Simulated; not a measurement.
Relaxing Al2Cl

Method: DFT PBE, scalar-relativistic, plane waves, PAW. Cutoff 420 eV, Γ-centred k mesh, Gaussian smearing, no spin polarisation in the final step.

Al2Cl was placed on the sites of a reported CrSi2 cell (P6_222, No. 180), with Cl in place of Cr, Al in place of Si, at a guessed volume.

```xyz
9
Lattice="5.0106 0.0000 0.0000 -2.5053 4.3393 0.0000 0.0000 0.0000 7.1963" Properties=species:S:1:pos:R:3 pbc="T T T"
Al   -1.2524    3.6159    5.9969
Al    1.2529    0.7234    1.1994
Al    0.0000    1.4467    3.5982
Al    3.7577    0.7234    5.9969
Al    1.2524    3.6159    1.1994
Al    2.5053    2.8926    3.5982
Cl    1.2526    2.1696    5.9969
Cl   -1.2526    2.1696    1.1994
Cl    2.5053    0.0000    3.5982
```

Cell and atoms relax at zero pressure; the relaxation can't lower the symmetry of the start. After a coarse first stage the cell is made exact in the group found at 0.06 Å.

Formation energies are uncorrected and refer to the elements' standard structures at the same level (Cl₂ as a molecule).

Question: Which crystal results?

Answer: It keeps P6_222 (No. 180), but not the shape of the type it started on. Conventional cell: a = 6.499 Å, c = 5.573 Å. Around Al lie 2 Al at 2.55 Å and 2 Cl at 2.69 Å; around Cl lie 4 Al at 2.69 Å.

```
Al Cl
1.0
     6.49881    0.00000    0.00000
    -3.24940    5.62813    0.00000
     0.00000    0.00000    5.57269
Al Cl
6 3
Direct
  0.15556 0.84444 0.83333
  0.31112 0.15556 0.16667
  0.15556 0.31112 0.50000
  0.84444 0.15556 0.83333
  0.68888 0.84444 0.16667
  0.84444 0.68888 0.50000
  0.50000 0.50000 0.83333
  0.00000 0.50000 0.16667
  0.50000 0.00000 0.50000
```

Question: What are its volume, energy, density and gap?

Answer: The volume per atom is 22.65 Å³. The density is 2.19 g/cm³, the energy over the elements is -0.02 eV/atom and the gap on the 6×6×8 mesh is 0 eV (a metal).

The final run used a 6×6×8 mesh on its 9-atom cell and 0.10 eV smearing. The k mesh leaves about 4 meV/atom of noise in metals. Symmetry constrained the relaxation, so the result can be a saddle point. The steps took roughly 5 core-minutes in all.